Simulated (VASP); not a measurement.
# C₂H₄F₂: 2 changes to a working input (dipole of a molecule)

C₂H₄F₂, molecule in box, 8 atoms in the cell. BLYP; PAW potentials C, F, H (PBE set).

This input works:

INCAR:
```
PREC     = Accurate       # precision mode
ENCUT    = 525            # plane-wave cutoff, eV
EDIFF    = 1E-6           # SCF threshold, eV
ISMEAR   = 0              # smearing method
SIGMA    = 0.01           # smearing width, eV
LREAL    = False          # projectors in reciprocal space
LASPH    = True           # aspherical terms in the spheres
ALGO     = Normal         # electronic algorithm
NELM     = 120            # most SCF steps
LWAVE    = False          # write WAVECAR
LCHARG   = False          # write CHGCAR
GGA      = B5             # functional
ALDAX    = 1.0          
AGGAX    = 1.0          
AGGAC    = 1.0          
ALDAC    = 0.0          
ISYM     = 0            
IDIPOL   = 4            
DIPOL    = 0.5 0.5 0.5  
LDIPOL   = True         
LVHAR    = True          
```

KPOINTS:
```
Automatic mesh
0
Gamma
  1 1 1
  0 0 0
```

POSCAR:
```
H2CF
1.0
   12.4700000000      0.0000000000      0.0000000000
    0.0000000000     12.4700000000      0.0000000000
    0.0000000000      0.0000000000     12.4700000000
C F H
2 2 4
Direct
    0.5012819266      0.5657099259      0.5122846395
    0.4959973988      0.4448169568      0.5100265088
    0.5768014324      0.4009082543      0.5748492400
    0.5143651613      0.4067894941      0.4057493240
    0.5800345044      0.5924690089      0.4841872783
    0.4883262762      0.5944340583      0.5942506760
    0.4389404667      0.5990917457      0.4602248523
    0.4199654956      0.4098791836      0.5368894683
```

Commands:
```
cat potpaw_PBE.64/C/POTCAR potpaw_PBE.64/F/POTCAR potpaw_PBE.64/H/POTCAR > POTCAR
mpirun -np 4 vasp_gam > vasp.out
```

Change A:

```
- NELM = 120
+ NELM = 5
```

Change B:

Vacuum between images (Å): 10 becomes 2.

How does each of the changed runs end?

## Answer

- A: The electronic loop stops at its limit of 5 steps (NELM) without converging; the working input needs 26. Too few electronic steps.
- B: The run ends normally, but its results are wrong: forces off by up to 1.492 eV/Å; dipole moment 0.999 in place of 2.440 D; HOMO under the vacuum level 7.608 in place of 8.082 eV. Box far too small (2 Å between images).

NELM ends the electronic loop before EDIFF is reached. The energy and forces of such a run aren't to be used.
The molecule overlaps its periodic images.

The working inputs serve as the yardstick here. Their own meshes and cutoffs needn't be converged.

Time and hardware: 4 timed runs behind this (inputs of 8 atoms; 1 unconverged or failed) lasted 6.2 s to 28 min of wall time each, on 4 MPI ranks of Intel Xeon 6975P-C (Granite Rapids). For example: BLYP relaxation, 28 min. The hosts were shared with other jobs.
